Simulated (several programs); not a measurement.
## SnO (honeycomb monolayer) from semi-empirical methods to plane-wave DFT

A free-standing honeycomb monolayer of SnO, relaxed with r2SCAN in the unnamed code, was computed with several methods. In-plane lattice: a = 3.302 Å, b = 3.302 Å, γ = 120.0°; thickness between the outer nuclei 1.00 Å. Around Sn lie 3 O at 2.15 Å; around O lie 3 Sn at 2.15 Å. Computed, not measured; no magnetism was allowed, and whether the structure is a known phase isn't checked.

```yaml
crystal:
  lattice:
    - [3.30224, 0.00000, 0.00000]
    - [-1.65112, 2.85983, 0.00000]
    - [0.00000, 0.00000, 25.80296]
  atoms:
    - { symbol: Sn, position: [0.33333, 0.66667, 0.29849] }
    - { symbol: O, position: [0.66667, 0.33333, 0.33709] }
```
Two periodic directions, a and b.

Gaps and times are for a single point on this cell. Times are rough, from shared hosts (AMD EPYC 7R13 Processor; Arm Neoverse V2; NVIDIA H100 80GB HBM3), and each method has its own mesh and cell size. PM6 (MOPAC), PM7 (MOPAC), GFN1-xTB (tblite), GFN2-xTB (tblite) treat a cluster of cells at its zone centre, which samples few k points: where these miss a band edge, the gap comes out too large for that reason alone. Gaps from k meshes are read at a limited set of points (mesh, symmetry points, PBE's band edges), so each method's own least gap may be somewhat smaller. xTB and the PM methods were fitted mostly to molecules, and can miss a solid's gap by electronvolts. Minimal bases can be far off for gaps. Times of the plane-wave ladder aren't listed, since it ran on unlike processors and cards. GLLB-SC's gap includes the derivative discontinuity. d marks a direct gap, i an indirect one (no mark: not told apart), a dash a value that wasn't computed or didn't pass its checks.

| method | kind | gap (eV) | atoms computed | processor time |
| --- | --- | --- | --- | --- |
| PM7 (MOPAC) | semi-empirical | 8.47 | cluster | – |
| PM6 (MOPAC) | semi-empirical | 6.76 | cluster | – |
| GFN1-xTB (tblite) | tight binding | 3.84 | cluster | – |
| GFN2-xTB (tblite) | tight binding | 2.97 | cluster | – |
| light PBE (260 eV and a coarse mesh) | light plane-wave | 1.63 i | 2 | 2.1 s |
| PBE/single zeta (GPAW) | small basis | 1.85 i | 2 | – |
| PBE | semilocal | 1.63 i | 2 | – |
| LDA | semilocal | 1.64 i | 2 | – |
| GLLB-SC (GPAW) | model potential | 2.65 | 2 | – |
| PBE+SOC | semilocal | 1.63 i | 2 | – |
| r2SCAN | semilocal | 1.88 i | 2 | – |
| PBE0 | hybrid | 2.86 i | 2 | – |
| r2SCAN0 | hybrid | 3.07 i | 2 | – |
| HSE06 | hybrid | 2.18 i | 2 | – |
| HSE06+SOC | hybrid | 2.18 i | 2 | – |
| Hartree-Fock | exact exchange | 7.21 i | 2 | – |

Against HSE06 (2.18 eV) and with closed or daggered gaps left aside, the nearest gap at the points sampled is that of HSE06+SOC (0.00 eV) and the farthest that of PM7 (MOPAC) (+6.29 eV). HSE06 is only a yardstick of convenience, and nearness to it can be luck.

Only the rows marked +SOC include spin-orbit coupling.
